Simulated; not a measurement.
This TePt2 structure is the end of a relaxation. The cell was found from a structure generator's guess, not taken from experiment.

These are results of an electronic-structure code, DFT PBE, scalar-relativistic, plane waves, PAW, not measurements. Cutoff 420 eV, Γ-centred mesh, Gaussian smearing, no spin polarisation.

```
Te Pt
1.0
    -2.72060    2.72060    4.02467
     2.72060   -2.72060    4.02467
     2.72060    2.72060   -4.02467
Te Pt
2 4
Direct
  0.25000 0.25000 0.00000
  0.75000 0.75000 0.00000
  0.67788 0.17788 0.85575
  0.17788 0.32212 0.50000
  0.32212 0.82212 0.14425
  0.82212 0.67788 0.50000
```

Formation energies are uncorrected and refer to the elements' standard structures at the same level.

(1) What space group does it have?

(2) What is its formation energy per atom?

(3) Is it a metal?

(4) From what recipe could a structure generator have reached it?

Answers

(1) I4/mcm (No. 140). Conventional cell: a = 5.441 Å, c = 8.049 Å. Te has 8 Pt at 2.84 Å; Pt has 5 Pt at 2.74–2.83 Å and 4 Te at 2.84 Å.

(2) −0.01 eV/atom. The formation energy is too near zero to say whether this cell lies below the elements.

(3) Yes, bands cross the Fermi level on the 8×8×8 mesh.

(4) One such recipe: species swapped into a database cell of RhPb2 (I4/mcm, No. 140). Other recipes can lead to the same cell.

The last run used an 8×8×8 mesh for its 6-atom cell and Gaussian smearing of 0.10 eV. The k mesh leaves some 4 meV/atom of noise in the energy of each metallic cell. Spin–orbit coupling, which can matter for Pt and Te, is left out. The reference form of Te is held partly by dispersion forces, which this level lacks. Symmetry constrained the relaxation, so the result can be a saddle point. Another cell of the same search, in Pmma, lies 131 meV/atom lower, so this cell isn't the stable form at this level.

Run times: 3 of the runs behind this (PBE cell relaxation; inputs of 6 atoms) needed 68 s to 3.6 min of wall time each, on one thread of Intel Xeon at 2.7 GHz. Launch command: `dft run input.yaml --threads 1 --pin off --max-ram 2560MiB --backend cpu --events-out ev --progress --plain --runs-dir out`. The hosts were shared with other jobs. The program was a development build.
